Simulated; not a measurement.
Here is an unrelaxed guess for CaHBr.

Only a and b repeat, and vacuum parts the sheet from its images along c.

```
CELL_PARAMETERS angstrom
3.85800 0.00000 0.00000
0.00000 3.85800 0.00000
0.00000 0.00000 20.00000
ATOMIC_POSITIONS crystal
Ca 0.00000 0.50000 0.55538
Ca 0.50000 0.00000 0.44462
H 0.00000 0.00000 0.50000
H 0.50000 0.50000 0.50000
Br 0.50000 0.00000 0.63053
Br 0.00000 0.50000 0.36947
```

Method: DFT PBE, scalar-relativistic, plane waves, PAW. Plane waves to 420 eV, a k mesh through Γ of 4×4×1 on the computed 6-atom cell and Gaussian smearing (0.10 eV); no spin polarisation.

The zero of energy is the elements' standard structures at the same level (H₂ as a molecule); no fitted shifts are applied. The references include crystalline Br.

Q: How far from equilibrium is it?

A: The largest force is 1.10 eV/Å, and the energy is −1.31 eV/atom against the elements. The shortest distance is 2.22 Å.

Q: How much does it gain on relaxing, and where does it end?

A: Relaxing gains about 0.03 eV/atom in 10 ionic steps and ends at −1.342 eV/atom on the finer mesh. The symmetry stays p4/nmm (No. 64). The area per atom shrinks by 1.5 %, from 2.5 to 2.4 Å². The shortest distance goes from 2.22 Å (Ca–H) to 2.31 Å (Ca–H). In-plane cell: a = 3.830 Å, b = 3.830 Å, γ = 90.0°, thickness 5.35 Å between the outermost nuclei. Ca at height 3.97 Å has 4 H at 2.31 Å; H at height 2.68 Å has 4 Ca at 2.31 Å; Br at height 5.35 Å has 4 Ca at 3.04 Å and 4 H at 3.29 Å.

The last run used a 6×6×1 mesh for its 6-atom cell and Gaussian smearing of 0.02 eV. The reference form of Br is held partly by dispersion forces, which this level lacks. With hydrogen, zero-point motion can shift formation energies by some tens of meV/atom. The relaxation can't lower the symmetry of the start. A later test with randomly moved atoms came back to the same energy, though modes that don't fit the test's cell weren't probed.

Wall times with 6 atoms in the input, where recorded: PBE single point, 7 s; PBE cell relaxation (2 runs), 36 to 61 s each. They ran on one thread of Arm Neoverse V1. Launch command: `dft run input.yaml --threads 1 --pin off --max-ram 2048MiB --backend cpu --events-out ev --progress --plain --runs-dir out`. This isn't a like-for-like benchmark. The hosts were shared with other jobs. The program was a development build.
